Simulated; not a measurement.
# Cu2Te: a single-point run

The task is a single-point run on Cu2Te. The structure is shown as the input types it. The cell is built on a prototype (antifluorite) and needn't be the phase found in nature.

Program: an electronic-structure code. Level of theory: density functional or hybrid calculation with the settings of its input, plane waves (as first typed). These are calculated values, not measurements.

2 further runs of the same task are left out: 2 that didn't finish.

## (1) The system as given

Symmetry: Fm-3m, No. 225, cubic system. The conventional cell has a = 6.119 Å, b = 6.119 Å, c = 6.119 Å, α = 90.00°, β = 90.00°, γ = 90.00°. Te (site symmetry m-3m) is surrounded by 8 Cu at 2.65 Å. Cu (site symmetry -43m) is surrounded by 4 Te at 2.65 Å.

Coordinates:

```cif
data_structure
_symmetry_space_group_name_H-M 'Fm-3m'
_symmetry_Int_Tables_number 225
_cell_length_a 6.1191
_cell_length_b 6.1191
_cell_length_c 6.1191
_cell_angle_alpha 90.000
_cell_angle_beta 90.000
_cell_angle_gamma 90.000
_cell_volume 229.12
loop_
_atom_site_label
_atom_site_type_symbol
_atom_site_symmetry_multiplicity
_atom_site_Wyckoff_symbol
_atom_site_fract_x
_atom_site_fract_y
_atom_site_fract_z
_atom_site_occupancy
Te1 Te 4 a 0.00000 0.00000 0.00000 1
Cu1 Cu 8 c 0.25000 0.75000 0.75000 1
```

## (2) Running it

Input file input.yaml:

```yaml
crystal:
  lattice:
    - [0.0, 3.0595730259, 3.0595730259]
    - [3.0595730259, 0.0, 3.0595730259]
    - [3.0595730259, 3.0595730259, 0.0]
  atoms:
    - { symbol: Te, position: [0.0, 0.0, 0.0] }
    - { symbol: Cu, position: [0.25, 0.25, 0.25] }
    - { symbol: Cu, position: [0.75, 0.75, 0.75] }
kpoints:
  mp_grid: { grid: [6, 6, 6] }
hamiltonian:
  xc: pbe
scf:
  occupations: { method: fermi_dirac, width: 0.02 }
  n_extra_bands: 4
  convergence: { dr2_threshold: 1.0 }
  max_iter: 68
output:
  forces: true
  stress: true
  eigenvalues: true
```

Launch:

```bash
$ dft run input.yaml --threads 4 --pin off --max-ram 3686MiB --backend cpu --events-out ev --progress --plain --runs-dir out
```

What happens when this is run?

The program finished normally, with warnings (force scf threshold loose, stress scf threshold loose). Its log warns: «scf.convergence.dr2_threshold = 1e0 eV is looser than this run's default, which is 1e-7 eV or tighter. The error in the forces grows as the threshold's square root ...»

The threshold asked is loose, but the program put off the close and ended at dr2 = 8.4e-9, so little accuracy was lost here.

To check: delete scf.convergence.dr2_threshold (the default then holds).

Cost: of two timed runs behind this (inputs of 3 atoms), the shorter needed 1.4 s of wall time and the longer 2 s, on 4 threads (processor not recorded). Of these: PBE single point, 1.4 s. The program was a development build.
